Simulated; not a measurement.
InSb under strain — Sb-123 nuclear quadrupole resonance

Cell: a structure deposited in the COD, relaxed with PBE at fixed cell and then changed (z compressed by 3 %, ions relaxed).

```
In Sb
1.0
     0.00000    3.23910    3.14193
     3.23910    0.00000    3.14193
     3.23910    3.23910    0.00000
In Sb
1 1
Direct
  0.00000 0.00000 0.00000
  0.75000 0.75000 0.75000
```

Atoms are numbered from 1 in the order listed; like atoms form one site, named after its first atom.

The numbers come from a DFT calculation (PBE, plane waves and PAW, scalar-relativistic, 420 eV cutoff, Γ-centred 12×12×12 k-points, Fermi–Dirac smearing 0.05 eV).

Sb-123: I = 7/2, Q = -692.0 mb (year-2017 value). Static lattice, zero field.

(1) The simulated lines lie at 1.04, 2.07, 3.11 MHz. What are |C_Q|, η and |V_zz| at Sb?

Results:

(1) For I = 7/2 and η = 0 the lines are |C_Q|/14 times 1, 2 and 3; η shifts the lowest up most. Here |C_Q| = 14.5 MHz, η = 0.00 and |V_zz| = 0.87 × 10²¹ V/m². The calculation gives V_zz negative; the lines don't show the sign. The site has 4 In at 2.78 Å.

An axis of threefold or higher order runs through Sb, so V_zz lies along it and η is zero.

Without spin–orbit coupling (the program notes it for In and Sb) the gradients can shift by some per cent, and by up to a factor of two, as the program warns. With a gap of 0.12 eV under a smearing of 0.05 eV the band edges are partly filled, so small gradients can hang on the smearing and the k-mesh. With these PAW files V_zz is typically within 2 to 3 % of all-electron values, but misses above 10 % occur on Sb.

Time and hardware: the run behind this (2 atoms in its input) took 17 s of wall time on one thread of Intel Xeon Platinum 8375C (Ice Lake), with a peak memory of 0.63 GiB. The command was `dft run input.yaml --threads 1 --pin off --max-ram 3072MiB --backend cpu --events-out ev --progress --plain --runs-dir out`. The host was shared, so the time is rough. The program was a development build.
